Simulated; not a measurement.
## AlB₂Sb₃ (Cmc2_1) at 2 levels of theory

One geometry, relaxed with PBE; plane waves with PAW potentials, scalar-relativistic. No spin polarisation. Gaps are the least over mesh and band path; pressure is positive in compression.

```cif
data_structure
_symmetry_space_group_name_H-M 'P 1'
_symmetry_Int_Tables_number 1
_cell_length_a 6.8334
_cell_length_b 6.8334
_cell_length_c 6.4537
_cell_angle_alpha 90.000
_cell_angle_beta 90.000
_cell_angle_gamma 59.947
_cell_volume 260.85
loop_
_atom_site_label
_atom_site_type_symbol
_atom_site_fract_x
_atom_site_fract_y
_atom_site_fract_z
_atom_site_occupancy
Al1 Al 0.16599 0.83401 0.50046 1
Al2 Al 0.83401 0.16599 0.00046 1
B1 B 0.82691 0.51868 0.50083 1
B2 B 0.48132 0.17309 0.50083 1
B3 B 0.17309 0.48132 0.00083 1
B4 B 0.51868 0.82691 0.00083 1
Sb1 Sb 0.15899 0.46969 0.64030 1
Sb2 Sb 0.53031 0.84101 0.64030 1
Sb3 Sb 0.78483 0.21517 0.59227 1
Sb4 Sb 0.84101 0.53031 0.14030 1
Sb5 Sb 0.46969 0.15899 0.14030 1
Sb6 Sb 0.21517 0.78483 0.09227 1
```

| level | cutoff (eV) | k mesh | gap (eV) | pressure (GPa) |
| --- | --- | --- | --- | --- |
| PBE | 420 | 6×6×6 | 0.60 | 0.0 |

Problem. What comes out on the same cell with r2SCAN?

Solution.
| level | cutoff (eV) | k mesh | gap (eV) | pressure (GPa) |
| --- | --- | --- | --- | --- |
| r2SCAN | 500 | 6×6×6 | 0.77 | -1.1 |

Spin-orbit coupling matters for the bands of heavy elements and is left out.

The cell was found from a proposed guess, not taken from experiment.

Wall times with 12 atoms in the input, where recorded: PBE cell relaxation (2 runs), 70 s to 5.6 min each; PBE single point, 8.2 min; r2SCAN single point, 12 min. They ran on one thread of Intel Xeon at 2.7 GHz. Launch command: `dft run input.yaml --threads 1 --pin off --max-ram 2560MiB --backend cpu --events-out ev --progress --plain --runs-dir out`. Each time covers all that its run computed. The hosts were shared, so the times are rough. The program was a development build.
